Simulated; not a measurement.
From formation energies to a reaction energy: TiW5C6

Computed with DFT PBE, scalar-relativistic, plane waves, PAW. Settings: cutoff 420 eV, Γ-centred meshes spaced at most about 0.3 Å⁻¹, and about 0.25 Å⁻¹ or finer for metals (2π included), Gaussian smearing. No spin polarisation.

Energies over the elements count from the elements' standard structures at the same level, with no fitted energy shifts.

These are static total energies at zero pressure. These runs have no spin–orbit coupling, which can matter for W. The reference form of C is held partly by dispersion forces, which this level lacks.

A trial structure of TiW5C6 (reached from: Ti and W ordered on rock salt sites; relaxed: space group P-3m1 (No. 164), a = 3.087 Å, c = 15.172 Å) has a formation energy of 0.063 eV/atom. At its composition the lowest mixture among the elements and 8 reference phases computed alike (others may be missing) consists of these:

```tsv
phase	source	ΔE_f (eV/atom)
TiC (Fm-3m)	textbook type	-0.831
WC (P-6m2)	Materials Project	-0.145
```

Question: Write the balanced decomposition and find its energy per atom, per formula unit and per mole of formula units.

Answer: Balancing Ti, W and C gives TiW5C6 → TiC + 5 WC. The left side holds 12 atoms, and the products take 2/12 (TiC) and 10/12 (WC) of them. The mixture therefore lies at 2/12 × (-0.831) + 10/12 × (-0.145) = -0.259 eV/atom. The reaction energy is -0.259 − (0.063) = -0.322 eV/atom. Times 12 atoms that is -3.864 eV per TiW5C6, and times 96.485 it is -373 kJ per mole of TiW5C6. Decomposition is downhill, so the trial structure is unstable against this mixture.
